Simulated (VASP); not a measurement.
# In2SbAs (R3m) in VASP: a series of runs, part 2 of 2

VASP 6.6.1. The steps go on from the part before.

**3. Relaxation of cell and atoms, LDA**

File INCAR:

```
  PREC = Accurate
  ENCUT = 300
  EDIFF = 1E-6
  ISMEAR = 0
  SIGMA = 0.02
  LREAL = False
  LASPH = True
  NELM = 60
  ALGO = Normal
  ISIF = 3
  LWAVE = False
  LCHARG = False
  IBRION = 2
  NSW = 60
  EDIFFG = -0.01
```

File KPOINTS:

```
regular mesh
0
Gamma
  5 5 5
```

File POSCAR:

```
In2SbAs
1.0
    0.0000000000     -3.1850861800     -3.1850861800
   -3.1850861800      0.0000000000     -3.1850861800
    3.1850861800      3.1850861800     -6.3701723700
In Sb As
2 1 1
Direct
    0.6250000000      0.6250000000      0.1250000000
    0.1250000000      0.1250000000      0.6250000000
    0.5000000000      0.5000000000      0.5000000000
    0.0000000000      0.0000000000      0.0000000000
```

Potentials or basis: VASP PAW LDA potentials, release 64 (In_d, Sb, As).

On the command line:

```bash
> cat potpaw_LDA.64/In_d/POTCAR potpaw_LDA.64/Sb/POTCAR potpaw_LDA.64/As/POTCAR > POTCAR
> mpirun -np 1 vasp_std > vasp.out
```

OUTCAR:

```text
PREC = Accurate
   ENCUT = 300
   EDIFF = 1E-6
   ISMEAR = 0
   LREAL = False
   LASPH = True
   NELM = 60
   ISIF = 3
   IBRION = 2
   NSW = 60
   EDIFFG = -0.01

 ion  position               nearest neighbor table
   1  0.625  0.625  0.125-   4 2.76   4 2.76   4 2.76   3 2.76
   2  0.125  0.125  0.625-   3 2.76   3 2.76   3 2.76   4 2.76
   3  0.500  0.500  0.500-   2 2.76   2 2.76   2 2.76   1 2.76
   4  0.000  0.000  0.000-   1 2.76   1 2.76   1 2.76   2 2.76

  LATTYP: Found a trigonal (rhomboedric) cell.
 ALAT       =     7.8018359319
 COS(alpha) =     0.8333333335

  Lattice vectors:

 A1 = (   3.1850861800,   6.3701723600,  -3.1850861900)
 A2 = (   6.3701723600,   3.1850861800,  -3.1850861900)
 A3 = (   3.1850861800,   3.1850861800,  -6.3701723700)

Analysis of symmetry for initial positions (statically):
=====================================================================
 Subroutine PRICEL returns:
 Original cell was already a primitive cell.

 Routine SETGRP: Setting up the symmetry group for a
 trigonal (rhombohedral) supercell.

 Subroutine GETGRP returns: Found  6 space group operations
 (whereof  6 operations were pure point group operations)
 out of a pool of 12 trial point group operations.

The static configuration has the point symmetry C_3v.

Analysis of symmetry for dynamics (positions and initial velocities):
=====================================================================
 Subroutine PRICEL returns:
 Original cell was already a primitive cell.

 Routine SETGRP: Setting up the symmetry group for a
 trigonal (rhombohedral) supercell.

 Subroutine GETGRP returns: Found  6 space group operations
 (whereof  6 operations were pure point group operations)
 out of a pool of 12 trial point group operations.

The dynamic configuration has the point symmetry C_3v.

 Subroutine INISYM returns: Found  6 space group operations
 (whereof  6 operations are pure point group operations),
 and found     1 'primitive' translations

----------------------------------------------------------------------------------------

                                     Primitive cell

  volume of cell :     129.2479

  direct lattice vectors                    reciprocal lattice vectors
     0.000000000 -3.185086180 -3.185086180     0.078490812 -0.235472436 -0.078490812
    -3.185086180  0.000000000 -3.185086180    -0.235472436  0.078490812 -0.078490812
     3.185086180  3.185086180 -6.370172370     0.078490812  0.078490812 -0.078490812

  length of vectors
     4.504392073  4.504392073  7.801835936     0.260324572  0.260324572  0.135950074

  position of ions in fractional coordinates (direct lattice)
     0.625000000  0.625000000  0.125000000
     0.125000000  0.125000000  0.625000000
     0.500000000  0.500000000  0.500000000
     0.000000000  0.000000000  0.000000000

  ion indices of the primitive-cell ions
   primitive index   ion index
                 1           1
                 2           2
                 3           3
                 4           4

----------------------------------------------------------------------------------------

 KPOINTS: regular mesh

Automatic generation of k-mesh.
 Grid dimensions read from file:
 generate k-points for:    5    5    5

 Generating k-lattice:

  Cartesian coordinates                     Fractional coordinates (reciprocal lattice)
     0.015698162 -0.047094487 -0.015698162     0.200000000  0.000000000  0.000000000
    -0.047094487  0.015698162 -0.015698162     0.000000000  0.200000000  0.000000000
     0.015698162  0.015698162 -0.015698162     0.000000000  0.000000000  0.200000000

  Length of vectors
     0.052064914  0.052064914  0.027190015

  Shift w.r.t. Gamma in fractional coordinates (k-lattice)
     0.000000000  0.000000000  0.000000000

 Subroutine IBZKPT returns following result:
 ===========================================

 Found     19 irreducible k-points:

 Following reciprocal coordinates:
            Coordinates               Weight
  0.000000  0.000000  0.000000      1.000000
  0.200000  0.000000 -0.000000      6.000000
  0.400000  0.000000  0.000000      6.000000
  0.200000  0.200000 -0.000000      6.000000
  0.400000  0.200000 -0.000000     12.000000
 -0.400000  0.200000 -0.000000     12.000000
[... 11 lines left out ...]
  0.000000  0.000000  0.400000      2.000000
 -0.200000  0.000000  0.400000      6.000000
   k-points           NKPTS =     19   k-points in BZ     NKDIM =     19   number of bands    NBANDS=     22
   number of dos      NEDOS =    301   number of ions     NIONS =      4
   total plane-waves  NPLWV =  37632
   dimension x,y,z NGX =    28 NGY =   28 NGZ =   48
   dimension x,y,z NGXF=    56 NGYF=   56 NGZF=   96
   ions per type =               2   1   1
   NGX,Y,Z   is equivalent  to a cutoff of  10.33, 10.33, 10.23 a.u.
   NGXF,Y,Z  is equivalent  to a cutoff of  20.67, 20.67, 20.46 a.u.
 SYSTEM =  unknown system
   PREC   = accura    normal or accurate (medium, high low for compatibility)
   ISTART =      0    job   : 0-new  1-cont  2-samecut
   ICHARG =      2    charge: 1-file 2-atom 10-const
   ISPIN  =      1    spin polarized calculation?
   LNONCOLLINEAR =      F non collinear calculations
   LSORBIT =      F    spin-orbit coupling
   LASPH  =      T    aspherical Exc in radial PAW
   ENCUT  =  300.0 eV  22.05 Ry    4.70 a.u.   6.36  6.36 11.02*2*pi/ulx,y,z
   NELM   =     60;   NELMIN=  2; NELMDL= -5     # of ELM steps
   EDIFF  = 0.1E-05   stopping-criterion for ELM
   LREAL  =      F    real-space projection
   EDIFFG = -.1E-01   stopping-criterion for IOM
   NSW    =     60    number of steps for IOM
   IBRION =      2    ionic relax: 0-MD 1-quasi-New 2-CG
   NFREE  =      1    steps in history (QN), initial steepest desc. (CG)
   ISIF   =      3    stress and relaxation
   ISYM   =      2    0-nonsym 1-usesym 2-fastsym
   POTIM  = 0.5000    time-step for ionic-motion
   TEBEG  =    0.0;   TEEND  =   0.0 temperature during run
   PSTRESS=    0.0 pullay stress
   NELECT =      36.0000    total number of electrons
   NUPDOWN=      -1.0000    fix difference up-down
   EMIN   =  10.00;   EMAX   =-10.00  energy-range for DOS
   EFERMI =   0.00;   METHOD = LEGACY
   ISMEAR =     0;   SIGMA  =   0.02  broadening in eV -4-tet -1-fermi 0-gaus
   EFERMI_NEDOS =   21; number of points for ismear=-14 and -15
   IALGO  =     38    algorithm
   IMIX   =      4    mixing-type and parameters
     AMIX     =   0.40;   BMIX     =  1.00
     AMIX_MAG =   1.60;   BMIX_MAG =  1.00
  volume/ion in A,a.u.               =      32.31       218.05
  Fermi-wavevector in a.u.,A,eV,Ry     =   1.069140  2.020381 15.552273  1.143060
  Thomas-Fermi vector in A             =   2.204810
   LORBIT       =      0    0 simple, 1 ext, 2 COOP (PROOUT), +10 PAW based schemes
   GGA     = CA    functional components
   LHFCALC =     F    Hartree Fock is set to
   AEXX    =    0.0000 exact exchange contribution
   IVDW    =     0    specifies the selected vdW correction
   LEPSILON=     F    determine dielectric tensor
   LRPA    =     F    only Hartree local field effects (RPA)
 conjugate gradient relaxation of ions
 non-spin polarized calculation
 Gauss-broadening in eV      SIGMA  =   0.02
  energy-cutoff  :      300.00
  volume of cell :      129.25
 maximum number of plane-waves:      1544
 NGX is ok and might be reduce to    28
   NGX = 13   NGY = 13   NGZ = 23

--------------------------------------- Ionic step        1  -------------------------------------------

 number of electron      35.9999991 magnetization

 Free energy of the ion-electron system (eV)
  ---------------------------------------------------
  ext. energy  EPLUGINS =         0.00000000
  ---------------------------------------------------
  free energy    TOTEN  =       -16.94230120 eV

  energy without entropy =      -16.94211650  energy(sigma->0) =      -16.94220885

 E-fermi :   4.1799     XC(G=0):  -8.9840

 val. band max:        4.1798179498   @ k =   0.0000   0.0000   0.0000
 cond. band min:       4.5394635742   @ k =   0.0000   0.0000   0.2000
 fundamental gap:      0.3596456245
 Fermi energy:         4.1799339577

 k-point     1 :       0.0000    0.0000    0.0000
  band No.  band energies     occupation
      1     -10.3010      2.00000
      2     -10.2863      2.00000
      3     -10.2863      2.00000
      4     -10.1974      2.00000
      5     -10.1848      2.00000
      6     -10.1848      2.00000
[... 571 lines left out ...]
  FREE ENERGIE OF THE ION-ELECTRON SYSTEM (eV)
  ---------------------------------------------------
  free  energy   TOTEN  =       -17.0581136723 eV

  energy  without entropy=      -17.0579331313  energy(sigma->0) =      -17.05802340

[... ionic steps 4 to 8 ...]

--------------------------------------- Ionic step        9  -------------------------------------------

 number of electron      35.9999999 magnetization

------------------------ aborting loop because EDIFF is reached ----------------------------------------
[... 71 lines left out ...]
--------------------------------------- Ionic step       11  -------------------------------------------

 number of electron      35.9999998 magnetization

 Free energy of the ion-electron system (eV)
  ---------------------------------------------------
  ext. energy  EPLUGINS =         0.00000000
  ---------------------------------------------------
  free energy    TOTEN  =       -17.10184629 eV

  energy without entropy =      -17.10163124  energy(sigma->0) =      -17.10173877

 E-fermi :   4.9677     XC(G=0):  -9.2467

 val. band max:        4.8511437759   @ k =   0.0000   0.0000   0.2000
 cond. band min:       4.9689381965   @ k =   0.0000   0.0000   0.0000
 fundamental gap:      0.1177944206
 Fermi energy:         4.9676855575

 k-point     1 :       0.0000    0.0000    0.0000
  band No.  band energies     occupation
      1      -9.8481      2.00000
      2      -9.7665      2.00000
      3      -9.7665      2.00000
      4      -9.6829      2.00000
      5      -9.6829      2.00000
      6      -9.6509      2.00000
[... 495 lines left out ...]
  FREE ENERGIE OF THE ION-ELECTRON SYSTEM (eV)
  ---------------------------------------------------
  free  energy   TOTEN  =       -17.1018462878 eV

  energy  without entropy=      -17.1016312445  energy(sigma->0) =      -17.10173877

 reached required accuracy - stopping structural energy minimisation
```

It took 2.6 min on 1 thread of Intel Xeon Platinum 8259CL at 2.50GHz (Skylake/Cascade Lake), shared host; peak memory 0.18 GiB.

Results:

```
Free energy                            : -17.1018 eV
Relaxed volume                         : 30.37 Å³/atom
Relaxed cell                           : a = 4.417 Å, b = 4.417 Å, c = 7.628 Å, α = 73.17°, β = 73.17°, γ = 60.00°
Space group after relaxing (to 0.05 Å) : R3m (No. 160)
Energy gained by relaxing              : 39.9 meV/atom
Ionic steps                            : 11
Pressure after relaxing                : 0.0 GPa
Largest force after relaxing           : 0.009 eV/Å
Band gap on the k mesh                 : none (metal or under the smearing width)
```

Forces in eV/Å, atoms in the order of the input:
```
In  -0.004 -0.004  0.004
In  -0.005 -0.005  0.005
Sb   0.003  0.003 -0.003
As   0.005  0.005 -0.005
```

The path:
```tsv
step	energy change (eV)	largest force (eV/Å)	pressure (GPa)	volume (Å³)
1	0.0000	0.8586	-2.51	129.25
2	-0.1158	0.6300	0.85	120.02
3	-0.1158	0.6242	0.91	119.88
4	-0.1515	0.2212	0.41	120.71
5	-0.1562	0.2084	0.21	121.13
6	-0.1586	0.1017	-0.18	121.91
7	-0.1586	0.1028	-0.13	121.80
8	-0.1594	0.0316	-0.02	121.53
9	-0.1595	0.0242	0.01	121.41
10	-0.1595	0.0112	0.03	121.45
11	-0.1595	0.0087	0.01	121.49
```

Final structure:
```yaml
crystal:
  lattice:
    - [0.00000, -3.12362, -3.12362]
    - [-3.12362, 0.00000, -3.12362]
    - [3.10930, 3.10930, -6.23292]
  atoms:
    - { symbol: In, position: [0.62986, 0.62986, 0.11041] }
    - { symbol: In, position: [0.12014, 0.12014, 0.63957] }
    - { symbol: Sb, position: [0.50059, 0.50059, 0.49822] }
    - { symbol: As, position: [0.99940, 0.99940, 0.00180] }
```

The run has no spin-orbit coupling, so splittings on Sb are missing.
